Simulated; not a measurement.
What strain does to NaLaS₂ (ordering on rocksalt)

NaLaS₂, ordered on the rocksalt lattice (R-3m) with 4 atoms a cell, relaxed with r2SCAN in a PAW code. Space group R-3m (No. 166), trigonal; conventional cell a = 4.225 Å, c = 19.847 Å, 25.56 Å³ an atom. Na has 6 S at 3.00 Å; La has 6 S at 2.90 Å; S has 3 La at 2.90 Å and 3 Na at 3.00 Å.

The axes x, y and z are those of this cell:
```
CELL_PARAMETERS angstrom
2.11236 1.21957 6.61551
-2.11236 1.21957 6.61551
0.00000 -2.43915 6.61551
ATOMIC_POSITIONS crystal
Na 0.00000 0.00000 0.00000
La 0.50000 0.50000 0.50000
S 0.24557 0.24557 0.24557
S 0.75443 0.75443 0.75443
```

Unstrained: With PBE the valence top lies at Γ–S₀ (0.24 of the way from Γ) and the conduction bottom at F, 2.562 eV higher; the smallest vertical gap, at F, is 2.964 eV. The r2SCAN gap is indirect, 2.922 eV (Γ–S₀ (0.24 of the way from Γ) to F), below the direct gap of 3.335 eV at F. HSE06 gives an indirect gap of 3.383 eV, from Γ–S₀ (0.24 of the way from Γ) to F; the least direct gap is 3.853 eV at F. Meshes: PBE 8×8×8, r2SCAN 8×8×8, HSE06 6×6×6. Strains are changes of length per length. After each strain the atoms were relaxed again with r2SCAN in this cell and within any symmetry left, so distortions that break it or need a larger cell weren't tested; points keep the names that they have in the unstrained zone. No spin polarisation and no zero-point or thermal motion; the cell was built from a prototype and may be hypothetical.

Changes of the least gap in eV (an overlap counts as a negative gap):
```csv
strain,volume change (%),space group,PBE,r2SCAN,HSE06,"energy rise, r2SCAN (meV/atom)"
isotropic +0.5 % on every length,+1.5,R-3m,+0.033,+0.034,+0.035,0.8
uniaxial +2.5 % along x,+2.5,C2/m,+0.035,+0.033,+0.032,4.6
"epitaxial -5.0 % in the xy plane, free normal strain +4.13 %",-6.0,R-3m,-0.351,-0.361,-0.370,45.3
uniaxial -5.0 % along z,-5.0,R-3m,-0.138,-0.148,-0.165,10.9
```

Isotropic +0.5 % on every length. HSE06: the gap goes from 3.383 to 3.418 eV (+0.035 eV). Stress change with r2SCAN, compression positive: xx -0.71, yy -0.71, zz -0.46 GPa.

Uniaxial +2.5 % along x, other directions held. HSE06: the gap goes from 3.383 to 3.414 eV (+0.032 eV); the edges go from Γ–S₀ (0.24) → F to (-0.083, 0.078, -0.005) → F. Stress change with r2SCAN, compression positive: xx -2.24, yy -0.69, zz -0.50, yz +0.03 GPa.

Epitaxial -5.0 % in the xy plane, free normal strain +4.13 %. HSE06: the gap goes from 3.383 to 3.013 eV (-0.370 eV); the edges go from Γ–S₀ (0.24) → F to Γ → F. Stress change with r2SCAN, compression positive: xx +5.98, yy +5.98, zz +0.05 GPa.

Uniaxial -5.0 % along z, other directions held. HSE06: the gap goes from 3.383 to 3.218 eV (-0.165 eV); the edges go from Γ–S₀ (0.24) → F to Γ → F. Stress change with r2SCAN, compression positive: xx +1.43, yy +1.43, zz +2.82 GPa.

The runs are scalar-relativistic, without spin-orbit coupling.

Where an edge lies off the special points, it is a point of the mesh or the k point where a search put PBE's edge or least direct gap, reused for the other functionals, whose own edges may lie a little apart.

Coordinates of k points refer to the reciprocal vectors of the primitive cell of the runs.

Wall times with 4 atoms in the input: PBE single point (5 runs), 2.3 to 6.2 s each; r2SCAN single point (5 runs), 6.2 to 14 s each; HSE06 single point (5 runs), 2.9 to 4.1 min each. They ran on 4 threads of Arm Neoverse V1. Launch command: `dft run input.yaml --threads 4 --pin off --max-ram 4608MiB --backend cpu --events-out ev --progress --plain --runs-dir out`. The times give a sense of scale, and aren't a controlled comparison. The hosts were shared, and the program was a development build.
